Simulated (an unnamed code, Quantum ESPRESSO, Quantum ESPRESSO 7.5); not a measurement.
## 2H-HfCl2, 1 layer in a field-effect set-up

Aim: where the induced charge goes and how the bands change when 2H-HfCl2, 1 layer is doped by a gate.

Program: Quantum ESPRESSO 7.5. Level of theory: plane-wave DFT, PBE, GBRV ultrasoft pseudopotentials (geometry by the unnamed code with PAW datasets; geometry under PBE). Results are calculated unless marked as measured.

**1. The structure**

The cell holds 3 atoms: 2 Cl and 1 Hf. Its edges and angles: a = 3.561 Å, b = 3.561 Å, c = 25.508 Å, α = 90.0°, β = 90.0°, γ = 120.0°. It derives from HfCl2. Vacuum lies along c.

This sheet is a model structure: its symmetry is held, and its stability is not tested here.

**2. Geometry from the unnamed code**

A relaxation in the unnamed code fixes the structure of this slab for the runs on it.

The input, input.yaml:

```yaml
crystal:
  lattice:
    - [3.5607, 0.0, 0.0]
    - [-1.78035, 3.0836566553, 0.0]
    - [0.0, 0.0, 25.5084534599]
  atoms:
    - { symbol: Cl, position: [0.3333333333, 0.6666666667, 0.4312295929] }
    - { symbol: Hf, position: [0.0, 0.0, 0.5] }
    - { symbol: Cl, position: [0.3333333333, 0.6666666667, 0.5687704071] }
kpoints:
  mp_grid: { grid: [12, 12, 1] }
hamiltonian:
  xc: pbe
scf:
  occupations: { method: fermi_dirac, width: 0.05 }
  convergence: { dr2_threshold: 1.0e-08 }
efield:
  axis: 3
  dipole_correction: true
  ramp_position: 0.97
  ramp_width: 0.04
relax:
  f_tol: 0.01
  cell: { fix: [c, alpha, beta] }
output:
  write_potential: true
  write_density: true
  volumetric_format: npy
```

Command:

```sh
> dft run input.yaml --threads 4 --pin off --max-ram 8192MiB --backend cpu --events-out ev --progress --plain --runs-dir out
```

Numbers of over 12 decimals in the logs are rounded to 6 here.

What it wrote:

```text
Warning: relax.cell: scf.convergence.dr2_threshold = 1e-8 eV is looser than the 3e-10 eV advised for a relaxation that steers and ends on the stress (1e-10 eV for each atom of the cell: 3). What an SCF threshold leaves in a stress goes as its square root, and in the free energy as the threshold itself, and one threshold admits the most on a small cell: [figures from the program's tests cut] Set scf.convergence.dr2_threshold to 3e-10 eV or tighter. The threshold is an SCF's pass mark: one that does not reach it within its budget of iterations ends unconverged, or closes short of it on a stop that the run arms, and scf.convergence.dr2_threshold's page says what that costs each kind of run
Engine: dft, aarch64-unknown-linux-gnu
Pseudopotentials: kind: paw
Pseudopotential: Cl, paw, valence charge 7, recommended cutoff 420 eV (normal), Cl.paw
Pseudopotential: Hf, paw, valence charge 26, recommended cutoff 420 eV (normal), Hf.paw
Functional definition: PBE
  parameter kappa = 0.804
  parameter beta = 0.066725
  exchange = pbe_x(kappa = kappa, mu = beta*pi^2/3)
  correlation = pbe_c(beta = beta)
Crystal: 3 atoms, lattice volume = 280.082 Å³
Basis set: ecut = 420 eV, 5395 PW (Γ), exchange–correlation on 48×48×360 points (8 copies of the dense FFT grid, shifted against one another)
Bands: 24, of which v1, the nominal top of the filled ones, is band 20 counted from 1 (19 counted from 0)
Symmetry: 6 space group operations
k-points: 19 of 144 (time reversal used)
Non-local potential: Cl, projectors of the file, l = 0: 2, l = 1: 2, l = 2: 2
Non-local potential: Hf, projectors of the file, l = 0: 3, l = 1: 2, l = 2: 2, l = 3: 3
PAW form: soft (Blöchl's): semilocal exchange-correlation on the pseudo side does not see the compensation charge
PAW one-centre angular grid: Cl, 110 points (default); XC on 64 Gauss nodes
PAW one-centre angular grid: Hf, 590 points (default); XC on 64 Gauss nodes
Initial density: superposition of atomic densities (neutral atoms: chi_scale 0, normalization atom), corrected by the library's trained network
Initial wavefunctions: pseudopotential atomic-orbital guess
Functional: x = pbe(κ = 0.804, μ = 0.219515), c = pbe(β = 0.066725)
SCF iter   1: F=—  HF=-17884.580421 eV  |F-HF|=—  |Δ(HF+E_count)|=         —  Δρ=2.34e-3  dr2=2.14e-2  ethr=1.77e-3  p=-0.000 e·Å  D=-1.45e-6 V/Å  ΔV_dip=0.00 eV  dr2_dipole=2.11e-8  V_vac-E_F(+/−)=3.78/3.78 eV  ⟨swp⟩=7.2  Hψ=2188  notcnv=0
efield: sawtooth ramp at fractional position 0.9700 (set: `efield.ramp_position`, or a place that a band, a saddle search or an elastic batch's reference lends), width 0.0400; the density the first Hamiltonian is built on has a dipole p = -0.000 e·Å; the dipole correction subtracts the counter field D = -1.45e-6 V/Å, which shifts the + side's vacuum level by +0.00 eV against the − side's; the planar-averaged density in the ramp window peaks in size at 2.8e-6 e/Å³
preconditioner: auto → none  [insulator: Δε(μ)=1.106 eV  Ē_g=12.396 eV  σ=0.050 eV  W_gap=1.00  n_scr=16 (ndim 8)  ℏωp=12.6 eV  f_vac=0.738  D(μ)=0.00/eV (n_scr^D=0)  ε∞_Penn≈2.0]
SCF iter   2: F=—  HF=-17884.580368 eV  |F-HF|=—  |Δ(HF+E_count)|=   5.28e-5  Δρ=1.19e-3  dr2=8.44e-3  ethr=5.36e-5  p=-0.000 e·Å  D=-8.40e-5 V/Å  ΔV_dip=0.00 eV  dr2_dipole=1.68e-7  V_vac-E_F(+/−)=3.53/3.52 eV  ⟨swp⟩=2.1  Hψ=996  notcnv=0
SCF iter   3: F=—  HF=-17884.580520 eV  |F-HF|=—  |Δ(HF+E_count)|=   1.52e-4  Δρ=6.63e-4  dr2=2.58e-3  ethr=2.11e-5  p=0.000 e·Å  D=9.73e-5 V/Å  ΔV_dip=-0.00 eV  dr2_dipole=2.57e-7  V_vac-E_F(+/−)=3.61/3.62 eV  ⟨swp⟩=2.0  Hψ=660  notcnv=0
SCF iter   4: F=—  HF=-17884.580718 eV  |F-HF|=—  |Δ(HF+E_count)|=   1.97e-4  Δρ=2.81e-4  dr2=2.72e-4  ethr=6.45e-6  p=-0.000 e·Å  D=-8.71e-5 V/Å  ΔV_dip=0.00 eV  dr2_dipole=1.96e-7  V_vac-E_F(+/−)=3.54/3.54 eV  ⟨swp⟩=2.0  Hψ=575  notcnv=0
SCF iter   5: F=—  HF=-17884.580922 eV  |F-HF|=—  |Δ(HF+E_count)|=   2.04e-4  Δρ=8.19e-5  dr2=3.51e-5  ethr=6.81e-7  p=0.001 e·Å  D=3.97e-4 V/Å  ΔV_dip=-0.01 eV  dr2_dipole=4.18e-6  V_vac-E_F(+/−)=3.50/3.51 eV  ⟨swp⟩=2.0  Hψ=597  notcnv=0
SCF iter   6: F=—  HF=-17884.580952 eV  |F-HF|=—  |Δ(HF+E_count)|=   3.04e-5  Δρ=4.41e-5  dr2=3.19e-5  ethr=8.77e-8  p=-0.001 e·Å  D=-4.98e-4 V/Å  ΔV_dip=0.01 eV  dr2_dipole=6.65e-6  V_vac-E_F(+/−)=3.50/3.49 eV  ⟨swp⟩=2.3  Hψ=828  notcnv=0
SCF iter   7: F=—  HF=-17884.580949 eV  |F-HF|=—  |Δ(HF+E_count)|=   3.16e-6  Δρ=1.54e-5  dr2=1.86e-6  ethr=7.98e-8  p=-0.000 e·Å  D=-1.14e-4 V/Å  ΔV_dip=0.00 eV  dr2_dipole=3.52e-7  V_vac-E_F(+/−)=3.50/3.49 eV  ⟨swp⟩=2.0  Hψ=528  notcnv=0
SCF iter   8: F=—  HF=-17884.580976 eV  |F-HF|=—  |Δ(HF+E_count)|=   2.72e-5  Δρ=2.92e-6  dr2=3.84e-8  ethr=4.64e-9  p=-0.000 e·Å  D=-1.39e-5 V/Å  ΔV_dip=0.00 eV  dr2_dipole=5.26e-9  V_vac-E_F(+/−)=3.49/3.49 eV  ⟨swp⟩=2.0  Hψ=569  notcnv=0
SCF iter   9: F=-17884.580976 eV  HF=-17884.580976 eV  |F-HF|=4.83e-9  |Δ(HF+E_count)|=   3.16e-9  Δρ=9.40e-7  dr2=2.17e-9  ethr=2.50e-11  p=-0.000 e·Å  D=-2.60e-6 V/Å  ΔV_dip=0.00 eV  dr2_dipole=1.26e-10  V_vac-E_F(+/−)=3.49/3.49 eV  ⟨swp⟩=9.6  Hψ=3409  notcnv=0
SCF 1 converged in 9 iterations: F = -17884.580976 eV  dr2 = 2.17e-9
  greatest PAW one-centre occupation: 0.998 electrons in one spin orbital (limit 2), on the Hf atom at site 1 (counted from 0), in its partial waves of l = 3
relax step   1: F+E_penalty+E_count = -17884.58097640 eV  Δ(F+E_penalty+E_count) = +0.000e0 eV  max|allowed force component| = 7.211e-1 eV/Å  Δτ_max = 0.0000 Å  P = -2.219 GPa  Ω = 280.082 Å³  fix = [c, alpha, beta]  reactions: c -1.447 GPa  (9 SCF iters, accepted)
Crystal: 3 atoms, lattice volume = 253.477 Å³
Basis set: ecut = 420 eV, 4957 PW (Γ), exchange–correlation on 48×48×360 points (8 copies of the dense FFT grid, shifted against one another)
Initial density: handed on by an earlier stage of this run
Initial wavefunctions: those handed on with the density
iter 1 solved again at ethr=8.24e-4 eV; its pass at ethr=3.10e-3 eV (dr2=3.30e-1 eV) is discarded
SCF iter   1: F=—  HF=-17884.930462 eV  |F-HF|=—  |Δ(HF+E_count)|=         —  Δρ=5.61e-3  dr2=3.27e-1  ethr=8.24e-4  p=-0.000 e·Å  D=-2.14e-6 V/Å  ΔV_dip=0.00 eV  dr2_dipole=1.42e-10  V_vac-E_F(+/−)=3.77/3.77 eV  ⟨swp⟩=1.2  Hψ=3064  notcnv=0
[...]
SCF iter   8: F=—  HF=-17884.887702 eV  |F-HF|=—  |Δ(HF+E_count)|=   1.35e-7  Δρ=5.32e-6  dr2=4.31e-8  ethr=1.06e-9  p=-0.000 e·Å  D=-1.21e-5 V/Å  ΔV_dip=0.00 eV  dr2_dipole=3.73e-9  V_vac-E_F(+/−)=3.35/3.35 eV  ⟨swp⟩=2.1  Hψ=723  notcnv=0
SCF iter   9: F=—  HF=-17884.887702 eV  |F-HF|=—  |Δ(HF+E_count)|=   1.03e-8  Δρ=2.47e-6  dr2=7.84e-9  ethr=2.50e-11  p=0.000 e·Å  D=4.59e-7 V/Å  ΔV_dip=-0.00 eV  dr2_dipole=6.35e-12  V_vac-E_F(+/−)=3.35/3.35 eV  ⟨swp⟩=9.9  Hψ=3643  notcnv=0
SCF iter  10: F=-17884.887702 eV  HF=-17884.887702 eV  |F-HF|=8.26e-10  |Δ(HF+E_count)|=   7.22e-9  Δρ=5.51e-7  dr2=4.87e-10  ethr=1.96e-11  p=-0.000 e·Å  D=-1.20e-6 V/Å  ΔV_dip=0.00 eV  dr2_dipole=1.13e-12  V_vac-E_F(+/−)=3.35/3.35 eV  ⟨swp⟩=8.9  Hψ=3150  notcnv=0
SCF 3 converged in 10 iterations: F = -17884.887702 eV  dr2 = 4.87e-10
relax step   3: F+E_penalty+E_count = -17884.88770204 eV  Δ(F+E_penalty+E_count) = -3.102e-2 eV  max|allowed force component| = 1.700e-1 eV/Å  Δτ_max = 0.1098 Å  P = -0.006 GPa  Ω = 243.824 Å³  energy of the carried Pulay correction = +7.661e-4 eV  fix = [c, alpha, beta]  reactions: c -0.394 GPa  (10 SCF iters, accepted)
[...]
relax step   4: F+E_penalty+E_count = -17884.89532164 eV  Δ(F+E_penalty+E_count) = -7.620e-3 eV  max|allowed force component| = 2.039e-2 eV/Å  Δτ_max = 0.0320 Å  P = -0.058 GPa  Ω = 248.216 Å³  energy of the carried Pulay correction = +6.677e-4 eV  fix = [c, alpha, beta]  reactions: c -0.045 GPa  (8 SCF iters, accepted)
[...]
relax step   5: F+E_penalty+E_count = -17884.89545724 eV  Δ(F+E_penalty+E_count) = -1.356e-4 eV  max|allowed force component| = 3.187e-3 eV/Å  Δτ_max = 0.0013 Å  P = +0.006 GPa  Ω = 247.664 Å³  energy of the carried Pulay correction = +6.800e-4 eV  fix = [c, alpha, beta]  reactions: c +0.007 GPa  (7 SCF iters, accepted)
Initial wavefunctions: pseudopotential atomic-orbital guess (no wavefunctions were taken with the density)
iter 1 solved again at ethr=3.49e-8 eV; its pass at ethr=3.10e-3 eV (dr2=1.40e-5 eV) is discarded
SCF iter   1: F=—  HF=-17884.894860 eV  |F-HF|=—  |Δ(HF+E_count)|=         —  Δρ=3.64e-5  dr2=3.84e-7  ethr=3.49e-8  p=-0.000 e·Å  D=-3.51e-6 V/Å  ΔV_dip=0.00 eV  dr2_dipole=2.27e-10  V_vac-E_F(+/−)=3.26/3.26 eV  ⟨swp⟩=5.0  Hψ=4054  notcnv=0
efield: sawtooth ramp at fractional position 0.9700 (set: `efield.ramp_position`, or a place that a band, a saddle search or an elastic batch's reference lends), width 0.0400; the density the first Hamiltonian is built on has a dipole p = -0.000 e·Å; the dipole correction subtracts the counter field D = -3.51e-6 V/Å, which shifts the + side's vacuum level by +0.00 eV against the − side's; the planar-averaged density in the ramp window peaks in size at 9.5e-8 e/Å³
preconditioner: auto → none  [insulator: Δε(μ)=1.055 eV  Ē_g=12.792 eV  σ=0.050 eV  W_gap=1.00  n_scr=16 (ndim 8)  ℏωp=13.3 eV  f_vac=0.737  D(μ)=0.00/eV (n_scr^D=0)  ε∞_Penn≈2.1]
SCF iter   2: F=—  HF=-17884.894796 eV  |F-HF|=—  |Δ(HF+E_count)|=   6.40e-5  Δρ=2.88e-5  dr2=1.11e-6  ethr=9.59e-10  p=0.000 e·Å  D=5.60e-6 V/Å  ΔV_dip=-0.00 eV  dr2_dipole=1.05e-9  V_vac-E_F(+/−)=3.26/3.26 eV  ⟨swp⟩=3.7  Hψ=1158  notcnv=0
SCF iter   3: F=—  HF=-17884.894795 eV  |F-HF|=—  |Δ(HF+E_count)|=   2.29e-7  Δρ=1.22e-5  dr2=2.03e-7  ethr=9.59e-10  p=-0.000 e·Å  D=-1.03e-5 V/Å  ΔV_dip=0.00 eV  dr2_dipole=2.54e-9  V_vac-E_F(+/−)=3.26/3.26 eV  ⟨swp⟩=2.0  Hψ=836  notcnv=0
SCF iter   4: F=—  HF=-17884.894795 eV  |F-HF|=—  |Δ(HF+E_count)|=   9.12e-8  Δρ=6.76e-6  dr2=2.08e-7  ethr=5.07e-10  p=0.000 e·Å  D=1.97e-5 V/Å  ΔV_dip=-0.00 eV  dr2_dipole=1.12e-8  V_vac-E_F(+/−)=3.26/3.26 eV  ⟨swp⟩=2.8  Hψ=830  notcnv=0
SCF iter   5: F=—  HF=-17884.894795 eV  |F-HF|=—  |Δ(HF+E_count)|=   1.86e-8  Δρ=2.97e-6  dr2=1.79e-8  ethr=5.07e-10  p=-0.000 e·Å  D=-1.02e-5 V/Å  ΔV_dip=0.00 eV  dr2_dipole=2.52e-9  V_vac-E_F(+/−)=3.26/3.26 eV  ⟨swp⟩=2.0  Hψ=580  notcnv=0
SCF iter   6: F=-17884.894795 eV  HF=-17884.894795 eV  |F-HF|=1.92e-9  |Δ(HF+E_count)|=   3.86e-9  Δρ=1.71e-6  dr2=5.69e-9  ethr=2.50e-11  p=0.000 e·Å  D=5.02e-6 V/Å  ΔV_dip=-0.00 eV  dr2_dipole=8.60e-10  V_vac-E_F(+/−)=3.26/3.26 eV  ⟨swp⟩=11.2  Hψ=3453  notcnv=0
SCF 6 converged in 6 iterations: F = -17884.894795 eV  dr2 = 5.69e-9
relax step   6: F+E_penalty+E_count = -17884.89479542 eV  Δ(F+E_penalty+E_count) = +6.618e-4 eV  max|allowed force component| = 3.368e-3 eV/Å  Δτ_max = 0.0000 Å  P = +0.006 GPa  Ω = 247.664 Å³  fix = [c, alpha, beta]  reactions: c +0.008 GPa  stress off target by 5.47e-3 GPa on what of the cell is left free  SCF on the basis re-selected at this cell (its energy is not comparable with the rows above)  (6 SCF iters)
basis re-selected at this cell: Δ(F+E_penalty+E_count) = +6.618e-4 eV, ΔP = -0.000 GPa vs the last step (what re-selecting the basis moved, of the pressure what is left beyond the Pulay correction that the steps carried, after the strain that the cell walked since its last selection, with what the two solves' SCF thresholds leave and, on support functions, any second-order correction that the steps lacked; it is no m [...]
SCF converged after 6 iterations
Free energy (F): -17884.894795 eV
Harris-Foulkes:  -17884.894795 eV  (|F-HF|=1.92e-9)
Internal energy: -17884.894793 eV  (E = F + TS)
E sigma→0 (E₀):  -17884.894794 eV
Entropy (-TS):   -0.000003 eV (-0.001 meV/atom)
Fermi energy:    0.709896 eV
Dipole field:    D = -0.000030 V/Å  (p = -0.000042 e·Å, saw-weighted, corrected)
Work function:   Φ+ = 3.2616 eV   Φ− = 3.2608 eV
Levels:          The Fermi level and band energies are counted from a zero that moves with the ramp; work functions are not
--- Per-component energies (eV) ---
  E_band       = -629.387531
  E_kinetic    = 746.100510
  E_local      = -51734.391474  (includes V_loc(G=0)·N_el)
  E_nonlocal   = -1187.971864
  E_hartree    = 25311.664951
  E_xc         = -513.998408
  E_vxc        = -510.230483  (∫ρ·V_xc dr)
  E_paw        = -8244.340596  (= ΣΔE_a)
  E_vpaw       = 1433.779502  (= ΣTr[D̂ρ^β])
  E_aug_tail   = 0.000177  (compensation charges beyond the density's cutoff)
  E_efield     = 0.000000  (sawtooth field / dipole correction)
  E_vefield    = 0.000310  (∫n·V_field dr)
  E_ewald      = 17738.041911
  E_smearing   = -0.000003  (= −TS)
  E_closure    = -0.000000  (closes the sum)
  Σ components = -17884.894795   (vs F -17884.894795, Δ=0.00e0)
--- Forces (eV/Å), atoms counted from 1 ---
  atom   1  Cl    -0.00000000    -0.00000000    -0.00336261
  atom   2  Hf    -0.00000000    -0.00000000     0.00001101
  atom   3  Cl     0.00000000    -0.00000000     0.00336822
  max |Σ_I F_I| component: 1.66e-5 eV/Å
--- Stress (GPa, compression-positive) ---
        0.005469       0.000000      -0.000000
        0.000000       0.005469       0.000000
       -0.000000       0.000000       0.007517
  P = ⅓ Tr σ = 0.0062 GPa (0.062 kbar)
--- Band table (eV; the first three rows and the last of 19) ---
  k-point 0: bands = [... 16 lower, -4.4448, -4.1920, -4.1920, -0.5710, 1.5921, 1.5921, 2.0251, 2.5943]
  k-point 1: bands = [... 16 lower, -4.4463, -4.3691, -4.2782, -0.5479, 1.4530, 1.6944, 2.3873, 2.4968]
  k-point 2: bands = [... 16 lower, -4.7698, -4.4986, -4.4569, -0.5653, 1.3174, 2.0170, 2.4341, 2.9727]
  k-point 18: bands = [... 16 lower, -6.0696, -5.8298, -5.3338, 0.2424, 2.6638, 2.7941, 3.2422, 4.4764]
--- Relaxed structure (5 steps of the walk, 5 accepted, 1 SCFs on fresh bases) ---
  F+E_penalty+E_count = -17884.89479542 eV   max|allowed force component| = 3.368e-3 eV/Å   (the final SCF, on the basis selected at the relaxed cell)
  cell:  # Å, volume = 247.6642 Å³
    - [3.348299, 0.0, 0]
    - [-1.674150, 2.899712, 0]
    - [0, 0, 25.5084534599]
  atoms:
    - { symbol: Cl, position: [0.333333, 0.666667, 0.432128] }
    - { symbol: Hf, position: [0, -2.8783559898885975e-17, 0.500000] }
    - { symbol: Cl, position: [0.333333, 0.666667, 0.567872] }
```

Elapsed: 14 s, on 4 threads of Arm Neoverse V2, shared host; peak memory 0.56 GiB; 55 s of CPU time.

Relaxation path:

| step | energy less that of the first step (eV) | largest force component (eV/Å) | pressure (GPa) | volume (Å³) |
| --- | --- | --- | --- | --- |
| 1 | 0.0000 | 0.7211 | -2.22 | 280.08 |
| 2 | -0.2757 | 0.5138 | 0.37 | 253.48 |
| 3 | -0.3067 | 0.1700 | -0.01 | 243.82 |
| 4 | -0.3143 | 0.0204 | -0.06 | 248.22 |
| 5 | -0.3145 | 0.0032 | 0.01 | 247.66 |
| 6* | -0.3138 | 0.0034 | 0.01 | 247.66 |

Relaxation steps marked * repeat the geometry before them on a plane-wave basis chosen anew for their cell, so energy and pressure can jump there.

Forces are held to the 6 operations that the run works with; a distortion that breaks them can't arise in this run.

| cell as run | before | after | change |
| --- | --- | --- | --- |
| a (Å) | 3.561 | 3.348 | -6.0 % |
| b (Å) | 3.561 | 3.348 | -6.0 % |

The atoms that moved most (Å, along periodic axes as changes of fractional coordinates times the final cell, across vacuum about the mean position):

| atom | dx | dy | dz | length |
| --- | --- | --- | --- | --- |
| Cl1 | 0.000 | 0.000 | 0.023 | 0.023 |
| Cl3 | 0.000 | 0.000 | -0.023 | 0.023 |

The relaxed structure:

```xyz
3
Lattice="3.3483 0.0000 0.0000 -1.6741 2.8997 0.0000 0.0000 0.0000 25.5085" Properties=species:S:1:pos:R:3
Cl    0.0000    1.9331   11.0229
Hf    0.0000    0.0000   12.7542
Cl    0.0000    1.9331   14.4855
```

Numbers from this step:

```
free energy                                                      : -17884.8948 eV
Fermi energy                                                     : 0.7099 eV
gap by band count                                                : 1.055 eV
symmetry operations                                              : 6
dipole along the normal                                          : -4.16e-5 e·Å
vacuum level at the upper face over a Fermi level inside the gap : 3.262 eV
vacuum level at the lower face over a Fermi level inside the gap : 3.261 eV
```

(Part 1 of 8 ends here.)

[Logs are printed without paths, hosts, clocks, repeated set-up lines and the standing remarks that a program may print on its own settings, such as how far it seeks lower states.]

[Hosts, paths, dates, database ids (printed as entryN), source tags and the programs' standing remarks are cut or masked in the printed files.]

[Maps of the electrostatic potential energy from the unnamed code leave out the sawtooth potential of an applied field or a dipole correction, so their vacuum need not be flat; planar profiles and work functions include it.]
